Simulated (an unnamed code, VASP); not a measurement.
# AlH6 in VASP and in the unnamed code

The input INCAR:

```
SYSTEM = AlH6
PREC = Accurate ; ENCUT = 600
EDIFF = 1E-7 ; ISMEAR = 0
SIGMA = 0.1 ; LREAL = .FALSE.
LASPH = .TRUE. ; NELM = 60
ALGO = Normal ; ISIF = 3
LWAVE = .FALSE. ; LCHARG = .FALSE.
GGA = PE ; IBRION = 2
NSW = 90 ; EDIFFG = -0.04
```

File KPOINTS:

```
regular mesh
0
G
  6 6 6
  0 0 0
```

Contents of POSCAR:

```
AlH6
1.0
    0.0000000000      3.1922750800      3.1922750800
    3.1922750800      0.0000000000      3.1922750800
    3.1922750800      3.1922750800      0.0000000000
Al H
1 6
Direct
    0.0000000000      0.0000000000      0.0000000000
    0.5000000000      0.5000000000      0.0000000000
    0.5000000000      0.0000000000      0.5000000000
    0.0000000000      0.0000000000      0.5000000000
    0.0000000000      0.5000000000      0.0000000000
    0.0000000000      0.5000000000      0.5000000000
    0.5000000000      0.0000000000      0.0000000000
```

Input for the unnamed code:

```yaml
crystal:
  lattice:
    - [0.0, 3.19227508, 3.19227508]
    - [3.19227508, 0.0, 3.19227508]
    - [3.19227508, 3.19227508, 0.0]
  atoms:
    - { symbol: Al, position: [0.0, 0.0, 0.0] }
    - { symbol: H, position: [0.5, 0.5, 0.0] }
    - { symbol: H, position: [0.5, 0.0, 0.5] }
    - { symbol: H, position: [0.0, 0.0, 0.5] }
    - { symbol: H, position: [0.0, 0.5, 0.0] }
    - { symbol: H, position: [0.0, 0.5, 0.5] }
    - { symbol: H, position: [0.5, 0.0, 0.0] }
basis:
  ecutwfc: 420
kpoints:
  mp_grid: { grid: [6, 6, 6] }
hamiltonian:
  xc: pbe
scf:
  occupations: { method: gaussian, width: 0.1 }
  lower_state_search: "off"
output:
  forces: true
  stress: true
  eigenvalues: true
relax:
  adjacent_minimum: "off"
  f_tol: 0.04
  max_steps: 70
  cell: { stress_tol: 0.4 }
```

Change from the starting cell: species swapped into the Zn6Mo type (Fm-3m, No. 225).

Alike in both runs: task relaxation of cell and atoms; functional PBE; k mesh 6 × 6 × 6; occupations gaussian, width 0.1 eV; no spin polarisation.

|  | VASP | unnamed code |
| --- | --- | --- |
| version | VASP 6.6.1 | unnamed code |
| potentials or method | VASP PAW PBE potentials, release 64 (Al, H) | scalar-relativistic, plane waves, PAW |
| plane-wave cutoff (eV) | 600 | 420 |
| valence electrons in the cell | 9 | 9 |

The unnamed code gave:

```
gap on the k mesh at the Fermi level, each at its own relaxed structure (eV) : none
relaxed volume (Å³/atom)                                                     : 5.50
relaxed cell length with the largest relative difference (Å)                 : 3.790
energy change over the relaxation (meV/atom)                                 : -330
```

Q: What did VASP give for the same quantities?

A: gap on the k mesh at the Fermi level, each at its own relaxed structure (eV): none; relaxed volume (Å³/atom): 5.55; relaxed cell length with the largest relative difference (Å): 3.802; energy change over the relaxation (meV/atom): -331.

A gap of «none» marks a metal or a gap that the smearing closes.

Caveats: the volume moved by over 15 % (VASP).

How long it took:

- unnamed code: 5.6 s of wall time on 1 thread of an Arm Neoverse V2, started by `dft run input.yaml --threads 1 --pin off --max-ram 2560MiB --backend cpu --events-out ev --progress --plain --runs-dir out`.

Each time is that of a single run on a host shared with other jobs, which can slow it. The unnamed code's time covers its whole relaxation, of 6 steps. The unnamed code was a development build.
